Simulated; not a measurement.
Input and command of a calculation (plane waves; scalar-relativistic PAW potentials unless the input names others):

```yaml
crystal:
  lattice:
    - [0.0, 4.9996157984, 4.9996157984]
    - [4.9996157984, 0.0, 4.9996157984]
    - [4.9996157984, 4.9996157984, 0.0]
  atoms:
    - { symbol: Sr, position: [0.0, 0.0, 0.0] }
    - { symbol: Fe, position: [0.5, 0.5, 0.5] }
    - { symbol: P, position: [0.2878053898, 0.2878053898, 0.7121946102] }
    - { symbol: P, position: [0.7121946102, 0.7121946102, 0.2878053898] }
    - { symbol: P, position: [0.7121946102, 0.2878053898, 0.2878053898] }
    - { symbol: P, position: [0.2878053898, 0.7121946102, 0.7121946102] }
    - { symbol: P, position: [0.2878053898, 0.7121946102, 0.2878053898] }
    - { symbol: P, position: [0.7121946102, 0.2878053898, 0.7121946102] }
basis:
  ecutwfc: 420
kpoints:
  mp_grid: { grid: [8, 8, 8] }
hamiltonian:
  xc: pbe
scf:
  occupations: { method: gaussian, width: 0.1 }
  max_iter: 100
output:
  forces: true
  eigenvalues: true
  stress: true
total_charge: 0.5
```

```bash
dft run input.yaml --threads 1 --pin off --max-ram 2560MiB --backend cpu --events-out ev --progress --plain --runs-dir out
```

Abridged log:
```
Pseudopotentials: kind: paw
Pseudopotential: Sr, paw, valence charge 10, recommended cutoff 420 eV (normal)
Pseudopotential: Fe, paw, valence charge 16, recommended cutoff 420 eV (normal)
Pseudopotential: P, paw, valence charge 5, recommended cutoff 420 eV (normal)
Functional definition: PBE
Crystal: 8 atoms, lattice volume = 249.942 Å³
Basis set: ecut = 420 eV, 4909 PW (Γ), exchange–correlation on 96×96×96 points (8 copies of the dense FFT grid, shifted against one another)
Bands: 36, of which v1, the nominal top of the filled ones, is band 28 counted from 1 (27 counted from 0)
Symmetry: 48 space group operations
Space group: Fm-3m (ITA 225), of the structure as read, at distance tolerance 6.3e-5 Å
k-points: 29 of 512
Initial density: superposition of atomic densities (neutral atoms scaled as one to the charged cell's electrons: chi_scale 0, normalization atom), corrected by the library's trained network
Initial wavefunctions: pseudopotential atomic-orbital guess
Functional: x = pbe(κ = 0.804, μ = 0.21951497), c = pbe(β = 0.06672455)
SCF iter   1: F=—  HF=-12556.112662 eV  |F-HF|=—  |Δ(HF+E_count)|=         —  Δρ=1.16e-1  dr2=3.86e1  ethr=1.77e-3  ⟨swp⟩=10.2  Hψ=6007  notcnv=0
SCF iter   2: F=—  HF=-12558.992785 eV  |F-HF|=—  |Δ(HF+E_count)|=    2.88e0  Δρ=1.94e-1  dr2=9.73e1  ethr=1.77e-3  ⟨swp⟩=4.8  Hψ=3082  notcnv=0  defer=29  recentre
SCF iter   3: F=—  HF=-12553.786298 eV  |F-HF|=—  |Δ(HF+E_count)|=    5.21e0  Δρ=2.01e-2  dr2=1.51e0  ethr=1.77e-3  ⟨swp⟩=4.1  Hψ=2893  notcnv=0  defer=29
SCF iter   4: F=—  HF=-12553.730475 eV  |F-HF|=—  |Δ(HF+E_count)|=   5.58e-2  Δρ=9.64e-3  dr2=3.53e-1  ethr=1.77e-3  ⟨swp⟩=2.0  Hψ=1426  notcnv=0  defer=29
SCF iter   5: F=—  HF=-12553.718983 eV  |F-HF|=—  |Δ(HF+E_count)|=   1.15e-2  Δρ=4.87e-3  dr2=6.85e-2  ethr=6.36e-4  ⟨swp⟩=1.8  Hψ=1234  notcnv=0  defer=28
SCF iter   6: F=—  HF=-12553.718021 eV  |F-HF|=—  |Δ(HF+E_count)|=   9.61e-4  Δρ=7.97e-4  dr2=1.59e-3  ethr=1.23e-4  ⟨swp⟩=2.0  Hψ=1091  notcnv=0  defer=28
SCF iter   7: F=—  HF=-12553.717907 eV  |F-HF|=—  |Δ(HF+E_count)|=   1.15e-4  Δρ=1.37e-4  dr2=3.63e-5  ethr=2.86e-6  ⟨swp⟩=2.0  Hψ=1339  notcnv=0  defer=28
SCF iter   8: F=—  HF=-12553.717819 eV  |F-HF|=—  |Δ(HF+E_count)|=   8.76e-5  Δρ=1.90e-4  dr2=9.03e-5  ethr=6.53e-8  ⟨swp⟩=3.0  Hψ=1666  notcnv=0  defer=28
SCF iter   9: F=—  HF=-12553.717817 eV  |F-HF|=—  |Δ(HF+E_count)|=   2.20e-6  Δρ=8.32e-5  dr2=1.52e-5  ethr=6.53e-8  ⟨swp⟩=1.1  Hψ=1032  notcnv=0  defer=28
SCF iter  10: F=—  HF=-12553.717816 eV  |F-HF|=—  |Δ(HF+E_count)|=   6.36e-7  Δρ=3.21e-5  dr2=2.50e-6  ethr=2.75e-8  ⟨swp⟩=1.0  Hψ=1018  notcnv=0  defer=28
SCF iter  11: F=-12553.717816 eV  HF=-12553.717816 eV  |F-HF|=5.09e-11  |Δ(HF+E_count)|=   7.27e-8  Δρ=8.85e-7  dr2=7.56e-10  ethr=1.80e-10  ⟨swp⟩=14.8  Hψ=5823  notcnv=0
SCF 1 converged in 11 iterations: F = -12553.717816 eV  dr2 = 7.56e-10
SCF converged after 11 iterations
Free energy (F): -12553.717816 eV
Harris-Foulkes:  -12553.717816 eV  (|F-HF|=5.09e-11)
Internal energy: -12553.679930 eV  (E = F + TS)
E sigma→0 (E₀):  -12553.698873 eV
Entropy (-TS):   -0.037886 eV (-4.736 meV/atom)
Fermi energy:    3.126775 eV
--- Forces (eV/Å), atoms counted from 1 ---
  atom   1  Sr     0.00000000     0.00000000     0.00000000
  atom   2  Fe     0.00000000     0.00000000     0.00000000
  atom   3  P      0.00000000     0.00000000     0.07209546
  atom   4  P      0.00000000     0.00000000    -0.07209546
  atom   5  P      0.07209546     0.00000000     0.00000000
  atom   6  P     -0.07209546     0.00000000     0.00000000
  atom   7  P      0.00000000     0.07209546     0.00000000
  atom   8  P      0.00000000    -0.07209546     0.00000000
--- Stress (GPa, compression-positive) ---
        0.393295       0.000000       0.000000
        0.000000       0.393295       0.000000
        0.000000       0.000000       0.393295
  P = ⅓ Tr σ = 0.3933 GPa (3.933 kbar)
```

Problem. What should be changed?

Solution. The fault is a net charge on a solid that should be neutral, 0.5 electrons a cell too few, offset by a uniform background, so that energy and pressure hang on that convention (total_charge: not typed → 0.5, the first being the value of the sound run). Setting it back cures it. The run converged all the same, with a total energy on another zero, pressure 0.39 GPa (with the neutralising background of the charged cell), largest force 0.072 eV/Å, no gap on the mesh, so convergence alone doesn't show that an input is right. A reference run on usual settings, whose relaxation ended at this geometry, converged, and the end of its own relaxation has pressure -0.01 GPa, largest force 0.004 eV/Å, no gap on the mesh.

It took 23 s on 1 thread of Arm Neoverse V1, on a shared host, peak memory 0.56 GiB.